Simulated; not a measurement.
**Zr₂Si₃Ru₃: reading a single point**

```
Ru Zr Si
1.0
     3.14900    5.53337    0.01669
    -3.31764    5.63073    0.01027
     0.00353    0.00855    3.56892
Ru Zr Si
3 2 3
Cartesian
  -1.6569 6.0030 3.4174
  2.2779 4.1391 3.5421
  2.3982 6.6776 3.2373
  0.4576 5.3449 2.0162
  -1.8902 3.3223 1.8768
  3.1150 5.5480 1.7083
  -0.0527 3.5422 0.1272
  -0.0836 7.5605 3.4694
```

Method: PBE, no spin polarisation; PAW, plane waves to 420 eV, 3×3×5 (shifted by 0.5, 0, 0.5 steps) mesh, fermi-dirac occupations (width 0.0958 eV), atoms fixed.

**Forces.** The largest is on Ru3: 8.73 eV/Å, components (-3.37, 6.24, 5.08). It makes 166° with the line to a nearest neighbour, Si6 at 2.03 Å, pointing away from it.
**At the Fermi level.** It is a metal, with about 5.4 states/eV a cell as the mean within 0.25 eV of the Fermi level, mostly Ru d (53 %), Zr d (23 %) and Si p (16 %).
**Stress.** The pressure is 21.8 GPa (compression positive), so with the atoms held at these fractions the cell would first expand; the forces are large, so a full relaxation may end otherwise. The principal stresses 13.6, 22.8, 29.2 GPa differ, so its shape would change too.
**Formation energy.** -0.07 eV an atom against the elements' usual phases (free molecules for gases, crystals otherwise, with no correction for O₂ or N₂), so it is bound against them; other compounds may still compete. Relaxing would lower it.

Origin: a cell with a point defect, so it need not be a known compound. Caveats: the k mesh is coarse if the cell is a metal; atoms or cell far from equilibrium.

Cost: the run behind this (8 atoms in its input) needed 25 s of wall time on one thread of Arm Neoverse V1, with a peak memory of 0.41 GiB. The command was `dft run input.yaml --threads 1 --pin off --max-ram 2560MiB --backend cpu --events-out ev --progress --plain --runs-dir out`. The host was shared, and the program was a development build.
